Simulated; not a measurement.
## CuO under changes of volume

One of the cells (8.316 Å³/atom); the others are scaled copies at fixed shape and fractional positions:

```xyz
2
Lattice="2.5526 0.0000 0.0000 0.0000 2.5526 0.0000 0.0000 0.0000 2.5526" Properties=species:S:1:pos:R:3 pbc="T T T"
Cu    0.0000    0.0000    0.0000
O     1.2763    1.2763    1.2763
```

Measurements of this composition are mostly on another form, of space group No. 15.

| Quantity | Value |
| --- | --- |
| Program | unnamed code |
| Functional | PBE |
| Potentials or basis | all-electron LAPW, scalar-relativistic |
| Cutoff | 362 eV (chosen from the basis error) |
| Basis error allowed | 0.0005 eV/atom |
| k mesh | 10 × 10 × 10 |
| Occupations | fermi-dirac, width 0.05 eV |
| Spin | no spin polarisation |

| volume (Å³/atom) | energy over the lowest point (meV/atom) | pressure (GPa) |
| --- | --- | --- |
| 7.817 | 133.62 | 39.6 |
| 7.983 | 96.40 | 32.6 |
| 8.149 | 66.02 | 26.4 |
| 8.316 | 41.77 | 20.8 |
| 8.482 | ? | ? |
| 8.648 | 9.29 | 11.2 |
| 8.815 | 0.00 | 7.1 |

**Question.** What does the run at 8.482 Å³/atom give?

**Answer.** Energy over the lowest point 23.04 meV/atom; pressure 15.7 GPa.

Worked out: A Birch-Murnaghan fit of order 3 (a polynomial in V^(-2/3)) to the other rows has no minimum within the range. It gives 23.05 meV/atom at 8.482 Å³/atom, against the run's 23.04, and -dE/dV = 15.5 GPa, against 15.7.

Energies are extrapolated to zero smearing.

Caveats: an odd number of electrons without spin polarisation forces a metal; a magnetic or distorted state may lie lower; the run has no spin polarisation.

Time and hardware: 7 timed runs behind this (PBE single point; inputs of 2 atoms) took 6.6 to 7.1 s of wall time each (median 7 s), on one thread of AMD EPYC 7R43 (Zen 3). Launch command: `dft run input.yaml --threads 1 --pin off --max-ram 3072MiB --backend cpu --events-out ev --progress --plain --runs-dir out`. The hosts were shared with other jobs. The program was a development build.
